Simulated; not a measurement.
What a trial cell of Ti₃CuPt relaxes into

All numbers below come from DFT PBE, scalar-relativistic, plane waves, PAW. Cutoff 420 eV, Γ-centred k mesh, Gaussian smearing, no spin polarisation in the final step.

Ti₃CuPt was placed on the cubic perovskite structure type (Pm-3m, No. 221), with Cu in place of Sr, Pt in place of Ti, Ti in place of O, at a guessed volume.

```yaml
crystal:
  lattice:
    - [4.07866, 0.00000, 0.00000]
    - [0.00000, 4.07866, 0.00000]
    - [0.00000, 0.00000, 4.07866]
  atoms:
    - { symbol: Ti, position: [0.00000, 0.50000, 0.50000] }
    - { symbol: Ti, position: [0.50000, 0.00000, 0.50000] }
    - { symbol: Ti, position: [0.50000, 0.50000, 0.00000] }
    - { symbol: Cu, position: [0.00000, 0.00000, 0.00000] }
    - { symbol: Pt, position: [0.50000, 0.50000, 0.50000] }
```

Steps on the 4×4×4 mesh (5 atoms). 9 of 9 steps are shown, and the free energy counts from the last. Trial steps that were taken back and renewals of the plane-wave basis can be among the rows.

```tsv
step	ΔF (meV/atom)	V (Å³/atom)	P (GPa)
1	1972.2	13.57	112.81
2	884.9	15.65	59.76
3	296.1	17.94	25.87
4	94.5	20.18	4.35
5	87.5	20.70	0.18
6	21.7	20.70	5.86
7	3.2	21.47	2.11
8	0.2	21.96	0.02
9	0.0	21.96	-0.02
```

A final relaxation ran on a 8×8×8 mesh. The relaxed crystal, Pm-3m (No. 221):

```cif
data_structure
_symmetry_space_group_name_H-M 'Pm-3m'
_symmetry_Int_Tables_number 221
_cell_length_a 4.7884
_cell_length_b 4.7884
_cell_length_c 4.7884
_cell_angle_alpha 90.000
_cell_angle_beta 90.000
_cell_angle_gamma 90.000
_cell_volume 109.80
loop_
_atom_site_label
_atom_site_type_symbol
_atom_site_symmetry_multiplicity
_atom_site_Wyckoff_symbol
_atom_site_fract_x
_atom_site_fract_y
_atom_site_fract_z
_atom_site_occupancy
Ti1 Ti 3 c 0.00000 0.50000 0.50000 1
Cu1 Cu 1 a 0.00000 0.00000 0.00000 1
Pt1 Pt 1 b 0.50000 0.50000 0.50000 1
```

```json
{"Volume per atom": "21.96 Å³", "Density": "6.08 g/cm³", "Energy over the elements": "0.57 eV/atom", "Gap on the 8×8×8 mesh": "0 eV (a metal)"}
```

Energies over the elements count from the elements' standard structures at the same level, with no empirical corrections.

The final run used a 8×8×8 mesh on its 5-atom cell and 0.10 eV smearing. The k mesh leaves about 4 meV/atom of noise in metals. Spin–orbit coupling is left out.

A later test with randomly moved atoms lowered the energy by 763 meV/atom on a coarse mesh, so it isn't stable against such moves and is likely a saddle point held by symmetry.

Cost: 6 runs of about 23 core-minutes in all, on Arm Neoverse V2 (shared hosts).